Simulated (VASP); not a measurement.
# GaN: RPA pressure from two volumes

GaN, F-43m (no. 216), 2 atoms in the cell. PBE, RPA total energies; PAW potentials Ga_d_GW, N_GW (PBE set).

k mesh of the exchange step: 10 × 10 × 10; Volumes (share of the given one): 0.97, 1.03; Procedure: DFT and exact exchange, then all-in-one ACFDT.

## Input

INCAR.step1:
```
ALGO     = Normal         # electronic algorithm
EDIFF    = 1E-8           # SCF threshold, eV
ENCUT    = 600            # plane-wave cutoff, eV
GGA      = PE             # functional
ISMEAR   = 0              # smearing method
KPAR     = 8            
LASPH    = T              # aspherical terms in the spheres
LCHARG   = F              # write CHGCAR
LREAL    = F              # projectors in reciprocal space
LWAVE    = T              # write WAVECAR
PREC     = Accurate       # precision mode
SIGMA    = 0.05           # smearing width, eV
```

INCAR.step2, as INCAR.step1 but for:
```
- ALGO = Normal
- LWAVE = T
+ AEXX = 1.0
+ AGGAC = 0.0
+ ALDAC = 0.0
+ ALGO = Eigenval
+ HFRCUT = -1
+ LHFCALC = T
+ LWAVE = F
+ NELM = 1
+ PRECFOCK = Normal
```

INCAR.step3:
```
ALGO     = ACFDT          # electronic algorithm
EDIFF    = 1E-8           # SCF threshold, eV
ENCUT    = 600            # plane-wave cutoff, eV
GGA      = PE             # functional
ISMEAR   = 0              # smearing method
LASPH    = T              # aspherical terms in the spheres
LCHARG   = F              # write CHGCAR
LOPTICS  = T              # frequency-dependent dielectric function
LREAL    = F              # projectors in reciprocal space
LWAVE    = F              # write WAVECAR
NOMEGA   = 16             # frequency points
PREC     = Accurate       # precision mode
PRECFOCK = Normal       
SIGMA    = 0.05           # smearing width, eV
```

KPOINTS.step1:
```
Automatic mesh
0
Gamma
  10 10 10
  0 0 0
```

KPOINTS.step3:
```
Automatic mesh
0
Gamma
  4 4 4
  0 0 0
```

POSCAR.step1:
```
GaN
1.0
    0.0000000000      2.2307364187      2.2307364187
    2.2307364187      0.0000000000      2.2307364187
    2.2307364187      2.2307364187      0.0000000000
Ga N
1 1
Direct
    0.0000000000      0.0000000000      0.0000000000
    0.2500000000      0.2500000000      0.2500000000
```

POSCAR.step4:
```
GaN
1.0
    0.0000000000      2.2758139458      2.2758139458
    2.2758139458      0.0000000000      2.2758139458
    2.2758139458      2.2758139458      0.0000000000
Ga N
1 1
Direct
    0.0000000000      0.0000000000      0.0000000000
    0.2500000000      0.2500000000      0.2500000000
```

Commands (each step's output is kept before the next begins):
```
cat potpaw_PBE.64/Ga_d_GW/POTCAR potpaw_PBE.64/N_GW/POTCAR > POTCAR
cp INCAR.step1 INCAR
cp KPOINTS.step1 KPOINTS
cp POSCAR.step1 POSCAR
mpirun -np 8 vasp_std > vasp.out
cp INCAR.step2 INCAR
mpirun -np 8 vasp_std > vasp.out
rm WAVECAR CHG
cp INCAR.step3 INCAR
cp KPOINTS.step3 KPOINTS
mpirun -np 8 vasp_std > vasp.out
rm WAVECAR CHG WAVEDER
cp INCAR.step1 INCAR
cp KPOINTS.step1 KPOINTS
cp POSCAR.step4 POSCAR
mpirun -np 8 vasp_std > vasp.out
cp INCAR.step2 INCAR
mpirun -np 8 vasp_std > vasp.out
rm WAVECAR CHG
cp INCAR.step3 INCAR
cp KPOINTS.step3 KPOINTS
mpirun -np 8 vasp_std > vasp.out
```

## Result

- RPA pressure (GPa): 1.8
- Volumes (Å³/atom): 11.101, 11.787
- Energy, smaller less larger volume (meV/atom): 7.9
- Pressure with exact exchange and no correlation (GPa): -2.8
- Pressure from correlation alone (GPa): 4.6
- Pressure in PBE (GPa): 5.3

The pressure is the energy difference between the two volumes (0.97 and 1.03 of the given one) over their difference.

VASP 6.6.1 took 1760 s on 8 cores (Intel Xeon 6975P-C (Granite Rapids)), a shared host.
